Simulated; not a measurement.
**LaCuSeO single point**

The input, for the program (plane waves, PAW):

```yaml
crystal:
  lattice:
    - [4.098595, 0.0, 0.0]
    - [0.0, 4.098595, 0.0]
    - [0.0, 0.0, 8.735565]
  atoms:
    - { symbol: O, position: [0.25, 0.75, 0.0] }
    - { symbol: O, position: [0.75, 0.25, 0.0] }
    - { symbol: Se, position: [0.25, 0.25, 0.661] }
    - { symbol: Se, position: [0.75, 0.75, 0.339] }
    - { symbol: La, position: [0.25, 0.25, 0.1478] }
    - { symbol: La, position: [0.75, 0.75, 0.8522] }
    - { symbol: Cu, position: [0.25, 0.75, 0.5] }
    - { symbol: Cu, position: [0.75, 0.25, 0.5] }
  symmetry: { tolerance: 0.0003 }
kpoints:
  mp_grid: { grid: [6, 6, 3], shift: [0, 0, 0] }
  band_path:
    path:
      - [0.0, 0.0, 0.0]
      - [0.0, 0.5, 0.0]
      - [0.5, 0.5, 0.0]
      - [0.0, 0.0, 0.0]
      - [0.0, 0.0, 0.5]
      - [0.0, 0.5, 0.5]
      - [0.5, 0.5, 0.5]
      - [0.0, 0.0, 0.5]
      - [0.0, 0.5, 0.0]
      - [0.0, 0.5, 0.5]
      - [0.5, 0.5, 0.0]
    npoints: 6
magnetization:
  spin_polarized: false
scf:
  occupations: { method: fermi_dirac, width: 0.0996 }
  lower_state_search: "off"
  max_iter: 200
hamiltonian:
  pseudopotentials: { kind: paw }
  xc: pbe
basis:
  ecutwfc: 420
  fft_grid_basis: typed
output:
  forces: true
  stress: true
  eigenvalues: true
  bader: true
  populations: true
  elf: true
  write_potential: true
  volumetric_format: npy
  dos:
    e_range: [-12, 8]
    de: 0.05
    projected: { site_lists: { Cu: [Cu], La: [La], O: [O], Se: [Se] } }
checkpoint:
  read: saved_state
```

The run starts from an earlier solution of this cell. 

Excerpt of what it printed:

```
SCF iter   1: F=—  Δρ=2.05e-3  dr2=9.79e-3
SCF iter   2: F=—  Δρ=1.95e-3  dr2=3.14e-3
SCF iter   3: F=—  Δρ=5.59e-4  dr2=1.21e-3
SCF iter   4: F=—  Δρ=2.51e-4  dr2=1.96e-4
SCF iter   5: F=—  Δρ=1.76e-4  dr2=4.05e-5
SCF iter   6: F=—  Δρ=4.21e-5  dr2=2.19e-6
SCF iter   7: F=—  Δρ=1.69e-5  dr2=3.63e-7
SCF iter   8: F=-37834.5560 eV  Δρ=4.37e-6  dr2=2.74e-8
Free energy (F): -37834.5560 eV
Harris-Foulkes:  -37834.5560 eV  (|F-HF|=2.45e-8)
Internal energy: -37834.5558 eV  (E = F + TS)
E sigma→0 (E₀):  -37834.5559 eV
Entropy (-TS):   -0.0002 eV (-0.019 meV/atom)
Fermi energy:    12.5765 eV
--- Per-component energies (eV) ---
  E_band       = -1566.9026
  E_kinetic    = 1573.1050
  E_local      = -19752.8547  (includes V_loc(G=0)·N_el)
  E_nonlocal   = -103.2989
  E_hartree    = 9162.4448
  E_xc         = -814.1730
  E_vxc        = -911.5768  (∫ρ·V_xc dr)
  E_paw        = -18315.6866  (= ΣΔE_a)
  E_vpaw       = -697.1440  (= ΣTr[D̂ρ^β])
  E_aug_tail   = 0.0042  (compensation charges beyond the density's cutoff)
  E_ewald      = -9584.0967
  E_smearing   = -0.0002  (= −TS)
--- Forces (eV/Å), atoms counted from 1 ---
  atom   1  O      0.0000     0.0000     0.0000
  atom   2  O      0.0000     0.0000     0.0000
  atom   3  Se     0.0000     0.0000     0.4674
  atom   4  Se     0.0000     0.0000    -0.4674
  atom   5  La     0.0000     0.0000    -1.0727
  atom   6  La     0.0000     0.0000     1.0727
  atom   7  Cu     0.0000     0.0000     0.0000
  atom   8  Cu     0.0000     0.0000     0.0000
--- Stress (GPa, compression-positive) ---
       -1.2172       0.0000       0.0000
        0.0000      -1.2172       0.0000
        0.0000       0.0000      -0.7728
  P = ⅓ Tr σ = -1.0691 GPa (-10.691 kbar)
--- Löwdin populations: 8 sites ---
  site symbol       q [e]
     0      O      6.5248
     1      O      6.5248
     2     Se     16.5820
     3     Se     16.5820
     4     La     10.2529
     5     La     10.2529
     6     Cu     18.4395
     7     Cu     18.4395
  spilling = 0.0039 (of n_electrons = 104.0000)
--- Bader charges: 8 sites ---
  site symbol  charge [e]  shift [e]
     0      O     -1.3003     0.0002
     1      O     -1.3003     0.0002
     2     Se     -0.9404     0.0032
     3     Se     -0.9404     0.0032
     4     La      1.9597     0.0002
     5     La      1.9597     0.0002
     6     Cu      0.2810     0.0032
     7     Cu      0.2810     0.0032
```

Origin: a known structure type with other elements, at an estimated volume, so it need not be a known compound. Caveats: f levels without a U or exact exchange are poorly placed.

Run time: the run behind this (8 atoms in its input) took 89 s on one thread (processor not recorded). The program was a development build.
